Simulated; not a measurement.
Input, command and steps of a relaxation.

```yaml
crystal:
  lattice:
    - [3.5451717742, 0.0, 0.0]
    - [0.0, 4.2840212631, 0.0]
    - [0.0, 0.0, 8.4907843322]
  atoms:
    - { symbol: Bi, position: [0.5, 0.5, 0.95] }
    - { symbol: Bi, position: [0.0, 0.0, 0.05] }
    - { symbol: Br, position: [0.0, 0.5, 0.1] }
    - { symbol: Br, position: [0.5, 0.0, 0.9] }
    - { symbol: O, position: [0.5, 0.5, 0.33] }
    - { symbol: O, position: [0.0, 0.0, 0.67] }
basis:
  ecutwfc: 420
kpoints:
  mp_grid: { grid: [6, 4, 2] }
hamiltonian:
  xc: pbe
scf:
  occupations: { method: gaussian, width: 0.1 }
  lower_state_search: "off"
output:
  forces: true
  stress: true
  eigenvalues: true
relax:
  adjacent_minimum: "off"
  f_tol: 0.04
  max_steps: 70
  cell: { stress_tol: 0.4 }
```

```bash
dft run input.yaml --threads 1 --pin off --max-ram 2560MiB --backend cpu --events-out ev --progress --plain --runs-dir out
```

Level of theory: DFT PBE, scalar-relativistic, plane waves, PAW.

Of 23 frames 10 are shown, positions in Å and forces in eV/Å; the SCF threshold varies from step to step. Steps run on the plane waves of an earlier cell, with a Pulay correction in the pressure. The basis is chosen afresh for the last frame, the zero of the energies, and at times for earlier ones too; energy and pressure can step there, also at an unchanged geometry. Here that happened at steps 18 (-16 meV/atom, 0.8 GPa), 23 (-5 meV/atom, 0.1 GPa); frames between the last choice of the basis and such a step carry an error that grows, as the cell changes, to that size. The mark taken_back stands on steps that the optimiser undid.

```xyz
6
Lattice="3.5452 0.0000 0.0000 0.0000 4.2840 0.0000 0.0000 0.0000 8.4908" Properties=species:S:1:pos:R:3:forces:R:3 pbc="T T T" step=1 free_energy_over_end_meV_per_atom=5959.03 pressure_GPa=105.35
Bi    1.7726    2.1420    8.0662    0.0000    0.0000  -13.8149
Bi    0.0000    0.0000    0.4245    0.0000    0.0000   13.8149
Br    0.0000    2.1420    0.8491    0.0000    0.0000   21.5537
Br    1.7726    0.0000    7.6417    0.0000    0.0000  -21.5537
O     1.7726    2.1420    2.8020    0.0000    0.0000   -2.7314
O     0.0000    0.0000    5.6888    0.0000    0.0000    2.7314
6
Lattice="3.6519 0.0000 0.0000 0.0000 4.7062 0.0000 0.0000 0.0000 8.6932" Properties=species:S:1:pos:R:3:forces:R:3 pbc="T T T" step=3 free_energy_over_end_meV_per_atom=1846.02 pressure_GPa=31.40
Bi    1.8259    2.3531    8.0476    0.0000    0.0000   -3.2849
Bi    0.0000    0.0000    0.6457    0.0000    0.0000    3.2849
Br    0.0000    2.3531    1.2365    0.0000    0.0000    7.8534
Br    1.8259    0.0000    7.4567    0.0000    0.0000   -7.8534
O     1.8259    2.3531    2.7772    0.0000    0.0000   -1.6497
O     0.0000    0.0000    5.9161    0.0000    0.0000    1.6497
6
Lattice="3.5900 0.0000 0.0000 0.0000 5.0807 0.0000 0.0000 0.0000 9.1932" Properties=species:S:1:pos:R:3:forces:R:3 pbc="T T T" step=6 free_energy_over_end_meV_per_atom=498.15 pressure_GPa=4.51
Bi    1.7950    2.5404    8.4165    0.0000    0.0000    0.0884
Bi    0.0000    0.0000    0.7767    0.0000    0.0000   -0.0884
Br    0.0000    2.5404    1.9442    0.0000    0.0000    3.0103
Br    1.7950    0.0000    7.2490    0.0000    0.0000   -3.0103
O     1.7950    2.5404    2.8658    0.0000    0.0000   -1.1096
O     0.0000    0.0000    6.3275    0.0000    0.0000    1.1096
6
Lattice="3.6783 0.0000 0.0000 0.0000 5.1141 0.0000 0.0000 0.0000 9.4406" Properties=species:S:1:pos:R:3:forces:R:3 pbc="T T T" step=8 free_energy_over_end_meV_per_atom=211.34 pressure_GPa=0.32
Bi    1.8392    2.5571    8.6941    0.0000    0.0000    0.4561
Bi    0.0000    0.0000    0.7465    0.0000    0.0000   -0.4561
Br    0.0000    2.5571    2.4302    0.0000    0.0000    0.1742
Br    1.8392    0.0000    7.0103    0.0000    0.0000   -0.1742
O     1.8392    2.5571    2.9434    0.0000    0.0000    0.6942
O     0.0000    0.0000    6.4972    0.0000    0.0000   -0.6942
6
Lattice="3.7130 0.0000 0.0000 0.0000 4.8653 0.0000 0.0000 0.0000 9.2450" Properties=species:S:1:pos:R:3:forces:R:3 pbc="T T T" step=11 free_energy_over_end_meV_per_atom=64.99 pressure_GPa=-1.48
Bi    1.8565    2.4327    8.5322    0.0000    0.0000   -0.0243
Bi    0.0000    0.0000    0.7128    0.0000    0.0000    0.0243
Br    0.0000    2.4327    2.8776    0.0000    0.0000    0.4141
Br    1.8565    0.0000    6.3674    0.0000    0.0000   -0.4141
O     1.8565    2.4327    3.5169    0.0000    0.0000   -0.2346
O     0.0000    0.0000    5.7280    0.0000    0.0000    0.2346
6
Lattice="3.7142 0.0000 0.0000 0.0000 4.4826 0.0000 0.0000 0.0000 9.1478" Properties=species:S:1:pos:R:3:forces:R:3 pbc="T T T" step=13 free_energy_over_end_meV_per_atom=33.33 pressure_GPa=0.58
Bi    1.8571    2.2413    8.3068    0.0000    0.0000    0.2604
Bi    0.0000    0.0000    0.8410    0.0000    0.0000   -0.2604
Br    0.0000    2.2413    3.1645    0.0000    0.0000    0.1587
Br    1.8571    0.0000    5.9834    0.0000    0.0000   -0.1587
O     1.8571    2.2413    3.7659    0.0000    0.0000   -0.1428
O     0.0000    0.0000    5.3820    0.0000    0.0000    0.1428
6
Lattice="3.7620 0.0000 0.0000 0.0000 4.3041 0.0000 0.0000 0.0000 9.5946" Properties=species:S:1:pos:R:3:forces:R:3 pbc="T T T" step=16 free_energy_over_end_meV_per_atom=28.41 pressure_GPa=-0.26
Bi    1.8810    2.1521    8.8195    0.0000    0.0000   -0.1341
Bi    0.0000    0.0000    0.7751    0.0000    0.0000    0.1341
Br    0.0000    2.1521    3.3505    0.0000    0.0000   -0.0709
Br    1.8810    0.0000    6.2441    0.0000    0.0000    0.0709
O     1.8810    2.1521    3.8973    0.0000    0.0000    0.0336
O     0.0000    0.0000    5.6972    0.0000    0.0000   -0.0336
6
Lattice="3.7467 0.0000 0.0000 0.0000 4.3934 0.0000 0.0000 0.0000 9.4324" Properties=species:S:1:pos:R:3:forces:R:3 pbc="T T T" step=18 free_energy_over_end_meV_per_atom=11.58 pressure_GPa=0.70
Bi    1.8734    2.1967    8.6436    0.0000    0.0000    0.0344
Bi    0.0000    0.0000    0.7887    0.0000    0.0000   -0.0344
Br    0.0000    2.1967    3.2611    0.0000    0.0000    0.0276
Br    1.8734    0.0000    6.1712    0.0000    0.0000   -0.0276
O     1.8734    2.1967    3.8260    0.0000    0.0000   -0.0113
O     0.0000    0.0000    5.6063    0.0000    0.0000    0.0113
6
Lattice="3.7264 0.0000 0.0000 0.0000 4.3246 0.0000 0.0000 0.0000 10.2962" Properties=species:S:1:pos:R:3:forces:R:3 pbc="T T T" step=21 free_energy_over_end_meV_per_atom=8.41 pressure_GPa=0.13 taken_back
Bi    1.8632    2.1623    9.4888    0.0000    0.0000   -0.0324
Bi    0.0000    0.0000    0.8075    0.0000    0.0000    0.0324
Br    0.0000    2.1623    3.4879    0.0000    0.0000   -0.3712
Br    1.8632    0.0000    6.8083    0.0000    0.0000    0.3712
O     1.8632    2.1623    4.0126    0.0000    0.0000    0.3597
O     0.0000    0.0000    6.2837    0.0000    0.0000   -0.3597
6
Lattice="3.7303 0.0000 0.0000 0.0000 4.3069 0.0000 0.0000 0.0000 10.2421" Properties=species:S:1:pos:R:3:forces:R:3 pbc="T T T" step=23 free_energy_over_end_meV_per_atom=0.00 pressure_GPa=0.06
Bi    1.8652    2.1534    9.4316    0.0000    0.0000    0.0011
Bi    0.0000    0.0000    0.8106    0.0000    0.0000   -0.0011
Br    0.0000    2.1534    3.4597    0.0000    0.0000   -0.0026
Br    1.8652    0.0000    6.7824    0.0000    0.0000    0.0026
O     1.8652    2.1534    4.0312    0.0000    0.0000   -0.0052
O     0.0000    0.0000    6.2109    0.0000    0.0000    0.0052
```

The start puts this composition into another compound's structure type, which needn't suit it. At the end the space group is Pmmn (tolerance 0.05 Å).

The run took 2.9 min on 1 thread of Arm Neoverse V2 (shared host), peak memory 0.44 GiB.

The k mesh is coarse. Spin–orbit coupling is left out, which can shift energies with elements as heavy as these. The cell holds layers, and where no dispersion correction was added their binding is poorly described.